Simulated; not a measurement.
Structure search for La₆N

Method: DFT PBE, scalar-relativistic, plane waves, PAW. Settings: cutoff 420 eV, Γ-centred meshes spaced at most about 0.3 Å⁻¹, and about 0.25 Å⁻¹ or finer for metals (2π included), Gaussian smearing. No spin polarisation.

Formation energies are uncorrected and refer to the elements' standard structures at the same level (N₂ as a molecule).

Temperature and zero-point effects are left out. Larger cells and other orderings weren't all tried, so the list isn't exhaustive. The k mesh leaves some 4 meV/atom of noise in the energy of each metallic cell.

Invented guesses were relaxed alike, and ends that match in structure were merged. ΔE counts from the first row. Coordination counts La atoms around N (those within 1.25 times the shortest such distance or 1.15 times the sum of covalent radii, 1.27 where that leaves under three; a plus sign parts nearer from farther groups). The ends were matched against large subsets of the Crystallography Open Database and the Materials Project, so a missing match doesn't prove that a structure is unreported.

| # | reached from | type and space group | atoms | Å³/atom | coordination | ΔE (meV/atom) | gap on mesh (eV) | in databases |
| --- | --- | --- | --- | --- | --- | --- | --- | --- |
| 1 | a cell proposed by chemical analogy | P-3m1 (No. 164) | 7 | 32.3 | N 6 | 0 | 0.00 | no match |
| 2 | a cell proposed by chemical analogy | P-3m1 (No. 164) | 7 | 32.3 | N 6 | 4 | 0.00 | no match |
| 3 | a cell proposed by chemical analogy | P4/mmm (No. 123) | 7 | 32.1 | N 2+4 | 12 | 0.00 | no match |
| 4 | a cell proposed by chemical analogy | R-3 (No. 148) | 7 | 33.4 | N 6 | 28 | 0.00 | no match |
| 5 | a cell proposed by chemical analogy | P-31c (No. 163) | 14 | 33.3 | N 6 | 29 | 0.00 | no match |
| 6 | Ti6O type (P-31m) | P-31m (No. 162) | 7 | 33.4 | N 6 | 32 | 0.00 | no match |

The first two are tied within the noise. The first: Space group P-3m1 (No. 164), trigonal, a = 3.713 Å, c = 18.910 Å. Around La on its first site lie 12 La at 3.65–3.77 Å; La on its second site has 3 N at 2.57 Å, 9 La at 3.55–3.71 Å and 3 La at 4.13 Å; around La on its third site lie 9 La at 3.65–3.71 Å and 3 La at 4.13 Å; N has 6 La at 2.57 Å. Its energy over the elements is −0.37 eV/atom. It lies below the elements, which doesn't yet make it stable against other compounds or structures. An observed structure of this formula, if there is one, may be missing.

```yaml
crystal:
  lattice:
    - [3.71316, 0.00000, 0.00000]
    - [-1.85658, 3.21569, 0.00000]
    - [0.00000, 0.00000, 18.90961]
  atoms:
    - { symbol: La, position: [0.33333, 0.66667, 0.41791] }
    - { symbol: La, position: [0.66667, 0.33333, 0.58209] }
    - { symbol: La, position: [0.33333, 0.66667, 0.07482] }
    - { symbol: La, position: [0.66667, 0.33333, 0.92518] }
    - { symbol: La, position: [0.00000, 0.00000, 0.73831] }
    - { symbol: La, position: [0.00000, 0.00000, 0.26169] }
    - { symbol: N, position: [0.00000, 0.00000, 0.00000] }
```

The second: Space group P-3m1 (No. 164), trigonal, a = 3.708 Å, c = 19.009 Å. Around La on its first site lie 12 La at 3.65–3.77 Å; La on its second site has 3 N at 2.57 Å, 9 La at 3.55–3.71 Å and 3 La at 4.17 Å; La on its third site has 9 La at 3.65–3.71 Å and 3 La at 4.17 Å; around N lie 6 La at 2.57 Å. Counting La atoms around N, the first and the second both have N 6. Cells relaxed within their symmetry can be saddle points.

Space group P-3m1 (No. 164). a = 3.708 Å, b = 3.708 Å, c = 19.009 Å, α = 90.00°, β = 90.00°, γ = 120.00°
```tsv
atom	site	symmetry	x	y	z
La	2d	3m.	0.6667	0.3333	0.4183
La	2d	3m.	0.3333	0.6667	0.0744
La	2c	3m.	0.0000	0.0000	0.7375
N	1a	-3m.	0.0000	0.0000	0.0000
```
